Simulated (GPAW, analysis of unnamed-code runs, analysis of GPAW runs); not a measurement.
## Local vibrational mode of the As-H pair in CdTe (PBE) (GPAW)

Aim: the local vibrational mode of the As-H pair in CdTe, to be set beside the measurement. Set-up: PBE, LCAO dzp, h 0.18, 32-site cell, PBE lattice, k: the single point 1/4 1/4 1/4. The model is a cell of 32 host atoms with As put on another atom's site and H put in between. The frequencies come from force constants among the defect atom and its neighbours, with the masses of the isotopes named. An atomic-orbital basis is far cheaper than plane waves.

Measured beforehand: As-H stretch, 1H: 2022 cm⁻¹, by infrared absorption (quoted in “Hydrogen in Compound Semiconductors”, 1993, E.E. Haller, quoting earlier work (1993)).

Main program and level: GPAW 26.7.0; GPAW LCAO dzp PAW DFT, PBE; relaxation of all atoms of a defect supercell.

### Step 1. Starting point

The cell holds 33 atoms: 16 Cd, 15 Te, 1 As and 1 H. Cell: a = 11.430 Å, b = 11.430 Å, c = 11.430 Å, α = 109.5°, β = 109.5°, γ = 109.5°. It derives from CdTe (space group F-43m). Nearest the centre at fractional (0.443, 0.693, 0.443): H33 at 0.64 Å, As28 at 0.92 Å, Cd7 at 2.64 Å, Cd12 at 3.12 Å, Cd9 at 3.12 Å, Cd16 at 3.15 Å, Te23 at 4.14 Å, Te19 at 4.16 Å.

The host's primitive cell comes from a first run (GPAW LCAO dzp PAW DFT, PBE; relaxation of cell and atoms of a defect-free cell): vectors of 4.666, 4.666 and 4.666 Å. That is 35.92 Å³ an atom, 5.6 % over the diffraction cell's volume. The supercell is built on it.

### Step 2. Relaxation, charge 0

Every later number rests on the structure around the defect, so the atoms are relaxed at the host's lattice first.

File run.py:

```python
import numpy as np
from ase.io import read, write
from ase.parallel import parprint, world
from gpaw import GPAW
from ase.optimize import BFGS

atoms = read('POSCAR')
calc = GPAW(mode='lcao',
            h=0.18,
            basis='dzp',
            xc='PBE',
            kpts=[[0.25, 0.25, 0.25]],
            occupations={'name': 'fermi-dirac', 'width': 0.01},
            nbands=152,
            convergence={'density': 1e-05, 'forces': 0.001},
            maxiter=150,
            symmetry='off',
            txt='gpaw.txt')
atoms.calc = calc
opt = BFGS(atoms, trajectory='relax.traj', logfile='-')
done = opt.run(fmax=0.01, steps=80)
parprint('Converged:', done)
energy = atoms.get_potential_energy()
forces = atoms.get_forces()
parprint(f'Energy: {energy:.6f} eV, largest force {np.linalg.norm(forces, axis=1).max():.4f} eV/A')
calc.write('gs.gpw')
write('final.xyz', atoms)
for s in range(calc.get_number_of_spins()):
    parprint('Levels (eV), spin', s, calc.get_eigenvalues(kpt=0, spin=s)[-16:].round(3))
```

File POSCAR:

```
Cd Te As Te H 
 1.0000000000000000
    -6.5990413770391516    6.5990413770391507   -6.5990413770391507
     6.5990413770391507    6.5990413770391507    6.5990413770391507
     6.5990413770391507   -6.5990413770391516   -6.5990413770391516
 Cd  Te  As  Te  H  
  16  11   1   4   1
Direct
 -0.0008299029002764  0.0004980378032118  0.0012538230672620
 -0.0010249832850888  0.2482393691588645  0.7500597184225348
  0.0001074915033704  0.5018879006241546  0.5009176500879530
 -0.0008668910416009  0.7479480414494460  0.2485450937350351
  0.2496599261505406  0.0015254684953999  0.7497398620312975
  0.2520587371983062  0.2506040976304064  0.5006129446689718
  0.2117593064988497  0.4616949989111731  0.2127724331360520
  0.2513628442077215  0.7509528588597637 -0.0005540252504917
  0.5012365830303580 -0.0007545672057401  0.4995548245503511
  0.5005299788341003  0.2484844985717696  0.2499094857109973
  0.5004525955248632  0.5002051012089422  0.0019294487037260
  0.5002156560915978  0.7500706496052684  0.7483548698564298
  0.7495226959551272  0.0007835508081838  0.2515096060737104
  0.7495407397381301  0.2503643124711642 -0.0016464609551642
  0.7481091110300857  0.4982067697265049  0.7489701523907590
  0.7509620250126164  0.7488289424673884  0.5000671831613136
 -0.0006301190440567  0.0003166368601886  0.7514583235764416
 -0.0015708370065788  0.2485044529609766  0.4999620121738990
 -0.0006479459626485  0.4983849047519253  0.2503858891497669
  0.0020136279296152  0.7513878733135685  0.0006546706568684
  0.2488326600952716 -0.0021398412701898  0.4988701675061262
  0.2483263377709003  0.2486998019449807  0.2480069552663311
  0.2515690162011813  0.5020064881397929  0.0014972404139242
  0.2489804549268554  0.7497317259851818  0.7480485646585499
  0.4997856523488733  0.0016932797388410  0.2508799124260749
  0.5008604169330623  0.2500023427444217  0.0018385634570695
  0.5002960845038358  0.5004815797062405  0.7485549707365790
  0.5239959479020123  0.7730576599989016  0.5231331026088136
  0.7480663524074023 -0.0014856157742565 -0.0017141233535898
  0.7480906981037759  0.2498514092681721  0.7495463530619157
  0.7497491696898911  0.4981922568088658  0.4986038082736563
  0.7511818780259478  0.7508778411625571  0.2492522055551309
  0.3874999622769339  0.6360757776417968  0.3875567554624407
```

The run is started by

```console
$ OMP_NUM_THREADS=1 mpirun -n 4 gpaw python run.py > stdout
```

The program printed:

```text
__  _  _
 | _ |_)|_||  |
 |__||  | ||/\| - 26.7.0

Input parameters:
  mode=LCAO(),
  basis={'default': 'dzp'},
  convergence={'density': 1e-05, 'forces': 0.001},
  h=0.18,
  kpts=KPoints(kpts=array([[0.25, 0.25, 0.25]])),
  maxiter=150,
  nbands=152,
  occupations=Occupations(name='fermi-dirac', width=0.01),
  symmetry=Symmetry(point_group=False, time_reversal=False),
  xc=XC(name='PBE')

                                      Te
                                   Cd

                                         Cd
                              Te
                           Cd
                                Te  Te
                                Cd H
                      Te              As
                   Cd Cd           Cd  Cd
                           Te               Te
                         Cd              Cd
             Te               Te Te
                              Cd
                    Te              Te
                 Cd              Cd Cd
                         Te
                      Cd
                            Te Te
                            Cd

Atoms  # Å, Bohr magnetons
|    | symbol |         x |         y |         z |    initial magnetic moments |
|----|--------|-----------|-----------|-----------|-----------------------------|
|  0 |     Cd |  0.017037 | -0.010464 |  0.000489 | ( 0.0000,  0.0000,  0.0000) |
|  1 |     Cd |  6.594581 | -3.318297 | -3.304769 | ( 0.0000,  0.0000,  0.0000) |
|  2 |     Cd |  6.616846 |  0.007112 |  0.005693 | ( 0.0000,  0.0000,  0.0000) |
|  3 |     Cd |  6.581620 |  3.289860 |  3.301301 | ( 0.0000,  0.0000,  0.0000) |
|  4 |     Cd |  3.310115 | -3.289982 | -6.585014 | ( 0.0000,  0.0000,  0.0000) |
|  5 |     Cd |  3.293966 |  0.013527 | -3.313165 | ( 0.0000,  0.0000,  0.0000) |
|  6 |     Cd |  3.053430 |  3.040059 |  0.245242 | ( 0.0000,  0.0000,  0.0000) |
|  7 |     Cd |  3.293159 |  6.617979 |  3.300471 | ( 0.0000,  0.0000,  0.0000) |
|  8 |     Cd | -0.016077 |  0.006119 | -6.609243 | ( 0.0000,  0.0000,  0.0000) |
|  9 |     Cd | -0.014096 |  3.293614 | -3.312422 | ( 0.0000,  0.0000,  0.0000) |
| 10 |     Cd |  0.011099 |  6.590649 | -0.014366 | ( 0.0000,  0.0000,  0.0000) |
| 11 |     Cd |  6.587228 |  3.312266 | -3.289621 | ( 0.0000,  0.0000,  0.0000) |
| 12 |     Cd | -3.281238 |  3.291580 | -6.600683 | ( 0.0000,  0.0000,  0.0000) |
| 13 |     Cd | -3.304951 |  6.609280 | -3.283221 | ( 0.0000,  0.0000,  0.0000) |
| 14 |     Cd |  3.293369 |  3.282005 | -6.591601 | ( 0.0000,  0.0000,  0.0000) |
| 15 |     Cd |  3.285888 |  6.597219 | -3.314040 | ( 0.0000,  0.0000,  0.0000) |
| 16 |     Te |  4.965152 | -4.960973 | -4.952657 | ( 0.0000,  0.0000,  0.0000) |
| 17 |     Te |  4.949527 | -1.669745 | -1.649013 | ( 0.0000,  0.0000,  0.0000) |
| 18 |     Te |  4.945445 |  1.632280 |  1.640832 | ( 0.0000,  0.0000,  0.0000) |
| 19 |     Te |  4.949472 |  4.967407 |  4.940831 | ( 0.0000,  0.0000,  0.0000) |
| 20 |     Te |  1.635887 | -1.664129 | -4.948243 | ( 0.0000,  0.0000,  0.0000) |
| 21 |     Te |  1.639073 |  1.643288 | -1.634144 | ( 0.0000,  0.0000,  0.0000) |
| 22 |     Te |  1.662528 |  4.962996 |  1.642767 | ( 0.0000,  0.0000,  0.0000) |
| 23 |     Te |  8.240882 |  1.654140 | -1.631925 | ( 0.0000,  0.0000,  0.0000) |
| 24 |     Te | -1.631365 |  1.653713 | -4.942499 | ( 0.0000,  0.0000,  0.0000) |
| 25 |     Te | -1.643290 |  4.942842 | -1.667556 | ( 0.0000,  0.0000,  0.0000) |
| 26 |     Te |  4.940969 |  1.664428 | -4.938521 | ( 0.0000,  0.0000,  0.0000) |
| 27 |     As |  5.095746 |  5.107133 | -1.808608 | ( 0.0000,  0.0000,  0.0000) |
| 28 |     Te | -4.957636 |  4.938029 | -4.935013 | ( 0.0000,  0.0000,  0.0000) |
| 29 |     Te |  1.658386 |  1.639174 | -8.234189 | ( 0.0000,  0.0000,  0.0000) |
| 30 |     Te |  1.630273 |  4.944910 | -4.950342 | ( 0.0000,  0.0000,  0.0000) |
| 31 |     Te |  1.642819 |  8.267329 | -1.646832 | ( 0.0000,  0.0000,  0.0000) |
| 32 |      H |  4.197865 |  4.197116 | -0.917141 | ( 0.0000,  0.0000,  0.0000) |

Unit cell  # Å
| periodic |         x |         y |         z |   lengths |     angles |
|----------|-----------|-----------|-----------|-----------|------------|
|      yes | -6.599041 |  6.599041 | -6.599041 | 11.429875 | 109.471221 |
|      yes |  6.599041 |  6.599041 |  6.599041 | 11.429875 | 109.471221 |
|      yes |  6.599041 | -6.599041 | -6.599041 | 11.429875 | 109.471221 |

Number of symmetries: 1
Symmetry operations  # r_c * U_cc + t_c -> r_c
|   | kind |            matrix            |
|---|------|------------------------------|
| 0 |  E   |  1, 0, 0,  0, 1, 0,  0, 0, 1 |

BZ-sampling:
  Number of BZ points: 1
  Number of IBZ points: 1

K-points  # in reciprocal-cell coordinates
|   |                                coordinates |     weight |
|---|--------------------------------------------|------------|
| 0 | (  0.25000000,   0.25000000,   0.25000000) | 1.00000000 |

basis functions: 549
Spin-components: 1 (collinear spins)
Bands:           152
Projectors:      179
Spin-degeneracy: 2
Datatype:        <class 'complex'>

Density:
  Valence electrons: 288.0
  Components: 1
  Grid points: [52 52 52]
  Charge: 0.0  # |e|

Potential:
  Grid points: [52 52 52]

species:
  Cd:
    name:    Cadmium
    Z:       48.0
    valence: 12
    core:    36
    charge:  0.0  # [|e|]
    compensation charges:
      type: gauss
      rc: 0.38  # [Å]
      lmax: 2
    cutoffs:
      filter: 2.12  # [Å]
      core: 2.62  # [Å]
    projectors
    | kind |    occ | energy [eV] | rcut [Å] |
    |------|--------|-------------|----------|
    |   5s |  2.000 |      -5.655 |    1.191 |
    |   5p |  0.000 |      -1.186 |    1.228 |
    |   4d | 10.000 |     -11.739 |    1.164 |
    |    s |        |      21.556 |    1.191 |
    |    p |        |      26.026 |    1.228 |
    |    d |        |      15.473 |    1.164 |

    LCAO basis set for Cd:
      Name: dzp
      File: <dir>
      Number of radial functions: 7
      Number of spherical harmonics: 21
        l=0, rc=8.5781 Bohr: 5s-sz confined orbital
        l=1, rc=12.6406 Bohr: 5p-sz confined orbital
        l=2, rc=4.9062 Bohr: 4d-sz confined orbital
        l=0, rc=5.0625 Bohr: 5s-dz split-valence wave
        l=1, rc=7.7188 Bohr: 5p-dz split-valence wave
        l=2, rc=2.9844 Bohr: 4d-dz split-valence wave
        l=1, rc=8.5781 Bohr: p-type Gaussian polarization
      Number of RI-basis functions 0

  Te:
    name:    Tellurium
    Z:       52.0
    valence: 6
    core:    46
    charge:  0.0  # [|e|]
    compensation charges:
      type: gauss
      rc: 0.36  # [Å]
      lmax: 2
    cutoffs:
[...]
| 27 |     As |  5.183859 |  5.189216 | -1.890280 | ( 0.0000,  0.0000,  0.0000) |
[...]
| 32 |      H |  4.270571 |  4.285581 | -0.988012 | ( 0.0000,  0.0000,  0.0000) |

Unit cell  # Å
| periodic |         x |         y |         z |   lengths |     angles |
|----------|-----------|-----------|-----------|-----------|------------|
|      yes | -6.599041 |  6.599041 | -6.599041 | 11.429875 | 109.471221 |
|      yes |  6.599041 |  6.599041 |  6.599041 | 11.429875 | 109.471221 |
|      yes |  6.599041 | -6.599041 | -6.599041 | 11.429875 | 109.471221 |

Initialization done in: 1.528 s

convergence criteria:
- Maximum integral of absolute [dens]ity change: 1e-05 electrons / valence electron
- Maximum change in the atomic [forces] across last 2 cycles: 0.001 eV/Ang OR
Maximum error relative to the maximum force is below inf
- Maximum [total energy] change in last 3 cyles: 0.0005 eV / valence electron
- Maximum integral of absolute [eigenst]ate change: 4e-08 eV^2 / valence electron
maximum number of iterations: 150

SCF iterations
|iter     | |      energy | eigst |  dens |force |
|---------|-|-------------|-------|-------|------|
|iter:   1| |  -72.089981c|      c|       |      |
|iter:   2| |  -72.089979c|      c| -4.41 |      |
|iter:   3| |  -72.089975c|      c| -4.48 |      |
|iter:   4| |  -72.089975c|      c| -4.92 |      |
|iter:   5| |  -72.089975c|      c| -5.23c|-1.93 |
|iter:   6| |  -72.089975c|      c| -5.77c|-3.48c|

Converged in 6 steps
SCF loop duration: 20.137 s (3.356 s/step)
Energy contributions relative to reference atoms: (reference = -5268145.608653)

Energy contributions:
  Kinetic:         290.701997
  Coulomb:        -255.443351
  Zero:              1.869722
  External:          0.000000
  Xc:             -109.218342
  Entropy:          -0.000000
  Spinorbit:         0.000000
  ----------------------------
  Free energy:     -72.089975
  Extrapolated:    -72.089975

dipole moment: (-29.998131, -116.347962, -48.964018)  # |e|*Ang

Fermi level: 4.020
Eigenvalues  # (at kpt = [0.250, 0.250, 0.250])
| band index |      eig [eV] | occ [0-2] |
|------------|---------------|-----------|
[...]
|        ... |               |           |
[...]
Gap: 2.011 eV
Transition (v -> c):
  (s=0, k=0, n=143, [0.25, 0.25, 0.25]) -> (s=0, k=0, n=144, [0.25, 0.25, 0.25])
No difference between direct/indirect transitions

Forces  # eV/Ang
|        x |        y |        z |
|----------|----------|----------|
[...]
Te
                                   Cd

                                         Cd
                              Te
                           Cd
                                Te  Te
                                Cd
                     Te             H As
                   Cd Cd           Cd  Cd
                           Te               Te
                        Cd               Cd
              Te              Te Te
                               Cd
                    Te              Te
                Cd               Cd Cd
                         Te
                      Cd
                            Te Te
                            Cd

Atoms  # Å, Bohr magnetons
|    | symbol |         x |         y |         z |    initial magnetic moments |
|----|--------|-----------|-----------|-----------|-----------------------------|
[...]
|  8 |     Cd | -0.048874 | -0.048969 | -6.693503 | ( 0.0000,  0.0000,  0.0000) |
|  9 |     Cd | -0.038084 |  3.347456 | -3.315112 | ( 0.0000,  0.0000,  0.0000) |
| 10 |     Cd | -0.036278 |  6.611956 | -0.051827 | ( 0.0000,  0.0000,  0.0000) |
| 11 |     Cd |  6.546264 |  3.393352 | -3.254978 | ( 0.0000,  0.0000,  0.0000) |
| 12 |     Cd | -3.324738 |  3.229151 | -6.573739 | ( 0.0000,  0.0000,  0.0000) |
| 13 |     Cd | -3.300957 |  6.600833 | -3.300580 | ( 0.0000,  0.0000,  0.0000) |
| 14 |     Cd |  3.273356 |  3.275333 | -6.530094 | ( 0.0000,  0.0000,  0.0000) |
| 15 |     Cd |  3.391055 |  6.554668 | -3.254156 | ( 0.0000,  0.0000,  0.0000) |
[...]
| 23 |     Te |  8.216938 |  1.653170 | -1.683282 | ( 0.0000,  0.0000,  0.0000) |
| 24 |     Te | -1.618602 |  1.620536 | -4.951960 | ( 0.0000,  0.0000,  0.0000) |
| 25 |     Te | -1.702123 |  4.929680 | -1.633038 | ( 0.0000,  0.0000,  0.0000) |
| 26 |     Te |  4.980321 |  1.651035 | -4.924545 | ( 0.0000,  0.0000,  0.0000) |
| 27 |     As |  5.184329 |  5.189548 | -1.890545 | ( 0.0000,  0.0000,  0.0000) |
| 28 |     Te | -4.934603 |  4.950395 | -4.965597 | ( 0.0000,  0.0000,  0.0000) |
| 29 |     Te |  1.663112 |  1.666819 | -8.251419 | ( 0.0000,  0.0000,  0.0000) |
| 30 |     Te |  1.650644 |  4.981595 | -4.922126 | ( 0.0000,  0.0000,  0.0000) |
| 31 |     Te |  1.650763 |  8.222788 | -1.682858 | ( 0.0000,  0.0000,  0.0000) |
| 32 |      H |  4.270531 |  4.285742 | -0.987983 | ( 0.0000,  0.0000,  0.0000) |

Unit cell  # Å
| periodic |         x |         y |         z |   lengths |     angles |
|----------|-----------|-----------|-----------|-----------|------------|
|      yes | -6.599041 |  6.599041 | -6.599041 | 11.429875 | 109.471221 |
|      yes |  6.599041 |  6.599041 |  6.599041 | 11.429875 | 109.471221 |
|      yes |  6.599041 | -6.599041 | -6.599041 | 11.429875 | 109.471221 |

Initialization done in: 1.516 s

convergence criteria:
- Maximum integral of absolute [dens]ity change: 1e-05 electrons / valence electron
- Maximum change in the atomic [forces] across last 2 cycles: 0.001 eV/Ang OR
Maximum error relative to the maximum force is below inf
- Maximum [total energy] change in last 3 cyles: 0.0005 eV / valence electron
- Maximum integral of absolute [eigenst]ate change: 4e-08 eV^2 / valence electron
maximum number of iterations: 150

SCF iterations
|iter     | |      energy | eigst |  dens |force |
|---------|-|-------------|-------|-------|------|
|iter:   1| |  -72.089987c|      c|       |      |
|iter:   2| |  -72.089987c|      c| -4.77 |      |
|iter:   3| |  -72.089985c|      c| -4.84 |      |
|iter:   4| |  -72.089985c|      c| -5.41c|-2.06 |
|iter:   5| |  -72.089985c|      c| -5.76c|-3.22c|

Converged in 5 steps
SCF loop duration: 17.691 s (3.538 s/step)
Energy contributions relative to reference atoms: (reference = -5268145.608653)

Energy contributions:
  Kinetic:         290.690245
  Coulomb:        -255.434127
  Zero:              1.869759
  External:          0.000000
  Xc:             -109.215863
  Entropy:          -0.000000
  Spinorbit:         0.000000
  ----------------------------
  Free energy:     -72.089985
  Extrapolated:    -72.089985

dipole moment: (-29.967010, -116.309986, -48.977617)  # |e|*Ang

Fermi level: 4.020
Eigenvalues  # (at kpt = [0.250, 0.250, 0.250])
| band index |      eig [eV] | occ [0-2] |
|------------|---------------|-----------|
[...]
|        ... |               |           |
[...]
|        144 |         4.927 |     0.000 |
|        145 |         5.083 |     0.000 |
|        146 |         5.150 |     0.000 |
|        147 |         5.150 |     0.000 |
|        148 |         5.761 |     0.000 |
|        149 |         6.084 |     0.000 |
|        150 |         6.208 |     0.000 |
|        151 |         6.208 |     0.000 |

Gap: 2.011 eV
Transition (v -> c):
  (s=0, k=0, n=143, [0.25, 0.25, 0.25]) -> (s=0, k=0, n=144, [0.25, 0.25, 0.25])
No difference between direct/indirect transitions

Forces  # eV/Ang
|        x |        y |        z |
|----------|----------|----------|
[...]
|  0.00423 |  0.00097 |  0.00119 |  # Te  25
|  0.00024 | -0.00025 | -0.00019 |  # Te  26
|  0.00608 | -0.00174 | -0.00032 |  # As  27
| -0.00201 |  0.00356 |  0.00108 |  # Te  28
| -0.00395 | -0.00105 | -0.00390 |  # Te  29
|  0.00141 |  0.00252 |  0.00099 |  # Te  30
|  0.00087 | -0.00139 | -0.00315 |  # Te  31
|  0.00086 |  0.00441 | -0.00264 |  # H   32

# Writing to gs.gpw (mode='')
```

Elapsed: 16 min, on 4 MPI ranks of Arm Neoverse V2, shared host; peak memory 3 GiB; 64 min of CPU time.

[end of part 1 of 2]

[Logs are printed without paths, hosts, clocks, repeated set-up lines and the standing remarks that a program may print on its own settings, such as how far it seeks lower states.]

[Hosts, paths, dates, database ids (printed as entryN), source tags and the programs' standing remarks are cut or masked in the printed files.]

[For some hosts the program warned that the k-mesh of the response run may be too coarse for force constants and the static dielectric constant; such warnings are not shown here.]
